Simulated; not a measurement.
**HfTe$_{2}$: a prediction, then the measurements**

Theory: DFT PBE, scalar-relativistic, plane waves, PAW.

Cutoff 420 eV; k points 12×12×6 on the computed 3-atom cell (Γ-centred); Gaussian smearing, width 0.10 eV; no spin polarisation.

Relaxed structure:

```
Hf Te
1.0
     3.97718    0.00000    0.00000
    -1.98859    3.44434    0.00000
     0.00000    0.00000    7.22203
Hf Te
1 2
Direct
  0.00000 0.00000 0.00000
  0.66667 0.33333 0.75465
  0.33333 0.66667 0.24535
```

| Property | Result |
| --- | --- |
| Space group | P-3m1 (No. 164) |
| Volume per atom | 32.98 Å³ |
| Formation energy from the elements' standard states (uncorrected) | -0.826 eV/atom |
| Kohn–Sham band gap | none (metal) |
| Density of states at the Fermi level | 0.5 states/eV per cell |
| Orbital (Löwdin) character within 0.5 eV of the Fermi level | Hf 5d 57 %, Te 5p 38 % |
| Bader charge by site (e) | Hf (1 in the cell) 1.69, Te (2 in the cell) -0.85 |

Spin-orbit coupling is left out, which matters for the bands of heavy elements. The cell holds layers, chains or molecules and no dispersion correction was added, so their binding is poorly described.

**Against measurements.**

Against the measured lattice constant a of HfTe2, 3.951 Å (a printed reference work (data compilation)), the calculated 3.977 Å is off by +0.7 %. Measured lattice constant c of HfTe2: 6.659 Å (a printed reference work (data compilation)). This calculation gives 7.222 Å (+8.5 %). The calculation is for 0 K without zero-point motion.

It was reached by relaxing an invented guess, and it needn't be the stable form of this composition. Löwdin shares on free-atom orbitals overweight diffuse shells.

Wall-clock times with 3 atoms in the input, where recorded: PBE cell relaxation (2 runs), 27 s to 1.7 min each; PBE single point, 78 s. They ran on one thread of Intel Xeon Platinum 8259CL (Skylake/Cascade Lake). Launch command: `dft run input.yaml --threads 1 --pin off --max-ram 2560MiB --backend cpu --events-out ev --progress --plain --runs-dir out`. This isn't a like-for-like benchmark. The hosts were shared, and the program was a development build.
